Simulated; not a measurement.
Input and command of a calculation (plane waves; scalar-relativistic PAW potentials unless the input names others):

```yaml
crystal:
  lattice:
    - [1.7587109926, 1.015392265, 6.507811085]
    - [-1.7587109926, 1.015392265, 6.507811085]
    - [0.0, -2.03078453, 6.507811085]
  atoms:
    - { symbol: Sn, position: [0.7645879624, 0.7645879624, 0.7645879624] }
    - { symbol: Sn, position: [0.2354120376, 0.2354120376, 0.2354120376] }
    - { symbol: Pd, position: [0.0, 0.0, 0.0] }
basis:
  ecutwfc: 420
kpoints:
  mp_grid: { grid: [18, 18, 18] }
hamiltonian:
  xc: pbe
scf:
  occupations: { method: gaussian, width: 0.1 }
  mixing: { preconditioner: ldos, algorithm: msr1, beta: 0.3 }
output:
  forces: true
  eigenvalues: true
  stress: true
```

```bash
dft run input.yaml --threads 1 --pin off --max-ram 2560MiB --backend cpu --events-out ev --progress --plain --runs-dir out
```

Abridged log:
```
Basis set: ecut = 420 eV, 1341 PW (Γ), FFT grids on a1−a3, a2−a3, a3, exchange–correlation on 48×48×96 points (8 copies of the dense FFT grid, shifted against one another)
Bands: 28, of which v1, the nominal top of the filled ones, is band 23 counted from 1 (22 counted from 0)
Symmetry: 12 space group operations
k-points: 580 of 5832
SCF iter   1: F=—  HF=-19021.839842 eV  |F-HF|=—  |Δ(HF+E_count)|=         —  Δρ=1.70e-3  dr2=2.31e-3  ethr=1.77e-3  ⟨swp⟩=6.2  Hψ=71040  notcnv=0
SCF iter   2: F=—  HF=-19021.840115 eV  |F-HF|=—  |Δ(HF+E_count)|=   2.73e-4  Δρ=1.04e-3  dr2=7.95e-4  ethr=5.01e-6  ⟨swp⟩=2.3  Hψ=26400  notcnv=0
SCF iter   3: F=—  HF=-19021.840425 eV  |F-HF|=—  |Δ(HF+E_count)|=   3.10e-4  Δρ=2.96e-4  dr2=6.03e-5  ethr=1.73e-6  ⟨swp⟩=2.0  Hψ=17706  notcnv=0
SCF iter   4: F=—  HF=-19021.840461 eV  |F-HF|=—  |Δ(HF+E_count)|=   3.55e-5  Δρ=6.95e-5  dr2=2.70e-6  ethr=1.31e-7  ⟨swp⟩=2.0  Hψ=21067  notcnv=0
SCF iter   5: F=—  HF=-19021.840462 eV  |F-HF|=—  |Δ(HF+E_count)|=   1.69e-6  Δρ=2.40e-5  dr2=2.50e-7  ethr=5.88e-9  ⟨swp⟩=2.8  Hψ=27194  notcnv=0
SCF iter   6: F=-19021.840463 eV  HF=-19021.840463 eV  |F-HF|=1.79e-9  |Δ(HF+E_count)|=   1.94e-7  Δρ=5.67e-6  dr2=2.35e-8  ethr=2.17e-10  ⟨swp⟩=7.5  Hψ=73524  notcnv=0
SCF 1 converged in 6 iterations: F = -19021.840463 eV  dr2 = 2.35e-8
SCF converged after 6 iterations
Free energy (F): -19021.840463 eV
Harris-Foulkes:  -19021.840463 eV  (|F-HF|=1.79e-9)
Internal energy: -19021.832128 eV  (E = F + TS)
E sigma→0 (E₀):  -19021.836295 eV
Entropy (-TS):   -0.008335 eV (-2.778 meV/atom)
Fermi energy:    12.685819 eV
--- Forces (eV/Å), atoms counted from 1 ---
  atom   1  Sn     0.00000000     0.00000000    -0.00044816
  atom   2  Sn     0.00000000     0.00000000     0.00044816
  atom   3  Pd     0.00000000     0.00000000     0.00000000
--- Stress (GPa, compression-positive) ---
        0.004266       0.000000       0.000000
        0.000000       0.004266       0.000000
        0.000000       0.000000      -0.008283
  P = ⅓ Tr σ = 0.0001 GPa (0.001 kbar)
```

Apart from outputs, empty bands and the relaxation, which only the reference makes, the input differs from a reference run on usual settings in scf.mixing.preconditioner: not typed → "ldos"; scf.mixing.algorithm: not typed → "msr1"; scf.mixing.beta: not typed → 0.3. The reference, at the same geometry, ended its own course with pressure 0.00 GPa, largest force 0.000 eV/Å, no gap on the mesh. This run converged in 6 SCF iterations with an energy at zero smearing within 0.01 meV/atom of the reference's, pressure 0.00 GPa, largest force 0.000 eV/Å, no gap on the mesh.

The run took 13 s on 1 thread of AMD EPYC 9R45 96-Core Processor (Zen 5), with other jobs on the host, peak memory 0.99 GiB.